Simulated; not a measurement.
**MnPRh: settings compared**

Launch command:

```bash
dft run input.yaml --threads 1 --pin off --max-ram 2560MiB --backend cpu --events-out ev --progress --plain --runs-dir out
```

Input:

```yaml
crystal:
  lattice:
    - [6.312868, 0.0, 0.0]
    - [-3.156434, 5.467107, 0.0]
    - [0.0, 0.0, 3.617092]
  atoms:
    - { symbol: Mn, position: [0.58, 0.0, 0.5] }
    - { symbol: Mn, position: [0.42, 0.42, 0.5] }
    - { symbol: Mn, position: [0.0, 0.58, 0.5] }
    - { symbol: Rh, position: [0.255, 0.0, 0.0] }
    - { symbol: Rh, position: [0.745, 0.745, 0.0] }
    - { symbol: Rh, position: [0.0, 0.255, 0.0] }
    - { symbol: P, position: [0.0, 0.0, 0.5] }
    - { symbol: P, position: [0.3333, 0.6667, 0.0] }
    - { symbol: P, position: [0.6667, 0.3333, 0.0] }
  symmetry: { tolerance: 0.0003 }
kpoints:
  mp_grid: { grid: [4, 4, 5], shift: [0, 0, 0] }
magnetization:
  spin_polarized: false
scf:
  occupations: { method: gaussian, width: 0.0939 }
hamiltonian:
  pseudopotentials: { kind: paw }
  xc: r2scan
basis:
  ecutwfc: 500
output:
  forces: true
  stress: true
  eigenvalues: true
```

Origin of the cell: a known structure type with other elements, at an estimated volume, so it need not be a known compound.

Output of this run (shortened):

```
SCF iter   1: F=—  HF=-33235.357251 eV  Δρ=2.49e-2  dr2=8.81e-1  dr2_τ=1.63e-1
SCF iter   2: F=—  HF=-33235.796419 eV  Δρ=5.79e-2  dr2=4.92e0  dr2_τ=1.47e-1  defer=18  recentre
SCF iter   3: F=—  HF=-33235.563047 eV  Δρ=1.49e-2  dr2=2.23e-1  dr2_τ=3.63e-3  defer=18
SCF iter   4: F=—  HF=-33235.570905 eV  Δρ=8.48e-3  dr2=2.26e-2  dr2_τ=3.71e-3  defer=17
SCF iter   5: F=—  HF=-33235.583207 eV  Δρ=2.14e-3  dr2=6.30e-3  dr2_τ=2.31e-4  defer=17
[… 2 lines left out …]
SCF iter   8: F=—  HF=-33235.583915 eV  Δρ=1.98e-4  dr2=2.77e-5  dr2_τ=1.05e-6  defer=17
SCF iter   9: F=—  HF=-33235.583935 eV  Δρ=1.65e-4  dr2=2.62e-5  dr2_τ=4.94e-7  defer=17
SCF iter  10: F=—  HF=-33235.583934 eV  Δρ=3.24e-5  dr2=6.14e-7  dr2_τ=3.47e-8  defer=17
SCF iter  11: F=—  HF=-33235.583935 eV  Δρ=2.32e-5  dr2=8.83e-7  dr2_τ=1.95e-8  defer=17
SCF iter  12: F=-33235.583935 eV  HF=-33235.583935 eV  Δρ=5.72e-6  dr2=3.89e-8  dr2_τ=8.15e-10
SCF 1 converged in 12 iterations: F = -33235.583935 eV  dr2 = 3.89e-8
SCF converged after 12 iterations
Free energy (F): -33235.583935 eV
Harris-Foulkes:  -33235.583935 eV  (|F-HF|=2.21e-8)
Internal energy: -33235.527125 eV  (E = F + TS)
E sigma→0 (E₀):  -33235.555530 eV
Entropy (-TS):   -0.056809 eV (-6.312 meV/atom)
Fermi energy:    16.425134 eV
--- Per-component energies (eV) ---
  E_band       = -1168.221010
  E_kinetic    = 2854.433732
  E_local      = -12068.145379  (includes V_loc(G=0)·N_el)
  E_nonlocal   = 1893.544630
  E_hartree    = 4735.197808
  E_xc         = -1154.026282
  E_vxc        = -1622.489307  (∫ρ·V_xc dr)
  E_paw        = -16475.046562  (= ΣΔE_a)
  E_vpaw       = -1802.076133  (= ΣTr[D̂ρ^β])
  E_aug_tail   = 0.001991  (compensation charges beyond the density's cutoff)
  E_vtau       = 106.103405  (kinetic-family band-sum trace: ∫τ·v_τ [+ j·A + Jᵃ·Aᵃ] dr)
  E_ewald      = -13019.255530
  E_core_change = -2.231534  (= ΣΔE_core)
  E_smearing   = -0.056809  (= −TS)
  Σ components = -33235.583935   (vs F -33235.583935, Δ=0.00e0)
--- Forces (eV/Å), atoms counted from 1 ---
  atom   1  Mn     0.822601     0.000000     0.000000
[… 3 lines left out …]
  atom   5  Rh    -0.270890    -0.469195     0.000000
  atom   6  Rh    -0.270890     0.469195     0.000000
  atom   7  P      0.000000    -0.000000     0.000000
  atom   8  P      0.000000     0.000000     0.000000
  atom   9  P      0.000000    -0.000000     0.000000
  max |Σ_I F_I| component: 2.49e-16 eV/Å
--- Stress (GPa, compression-positive) ---
      -27.062446       0.000000       0.000000
        0.000000     -27.062446       0.000000
        0.000000       0.000000     -15.124156
  P = ⅓ Tr σ = -23.0830 GPa (-230.830 kbar)
```

The same input was run again with these changes:

1. `basis.ecutwfc` 500 → "300 eV"; `scf.mixing.algorithm` default → anderson; `scf.mixing.beta` default → 0.05; `scf.mixing.ndim` default → 16
2. `hamiltonian.hubbard` default → { sites: [{ species: Rh, l: d, u_eff: 6.0 }], double_counting: fll }; `kpoints.mp_grid.grid` [4, 4, 5] → [2, 2, 2]
3. `basis.ecutwfc` 500 → "58.8 Ry"; `hamiltonian.xc` r2scan → pbe
4. `scf.mixing` default → { algorithm: anderson, beta: 0.001, ndim: 1 }; `scf.max_iter` default → 75

| run | end | SCF iterations | P (GPa) | max force component (eV/Å) | moment (μB) | ΔE(σ→0) (meV/atom) |
| --- | --- | --- | --- | --- | --- | --- |
| base | converged | 12 | -23.08 | 0.823 | – | 0 |
| 1 | converged | 22 | -23.16 | 0.809 | – | 120.35 |
| 2 | converged | 13 | -23.38 | 0.614 | – | – |
| 3 | converged | 8 | -19.11 | 0.859 | – | – |
| 4 | converged | 40 | -23.08 | 0.823 | – | 0.00 |

Energies are compared only where functional, datasets, charge and starting cell are the same.

Not properties of the system: run 1 (too coarse or loose: `basis.ecutwfc` = "300 eV"), run 2 (too coarse or loose: `kpoints.mp_grid.grid` = [2, 2, 2]).

Caveats of the base run: no spin polarisation, so a magnetic state may lie lower; the k mesh is coarse if the cell is a metal.

Run 1: the cutoff lies below the datasets' advice.

Time of the base run: 30 s on 1 thread of Arm Neoverse V1 (shared host), peak memory 0.62 GiB, from the program's own first density.
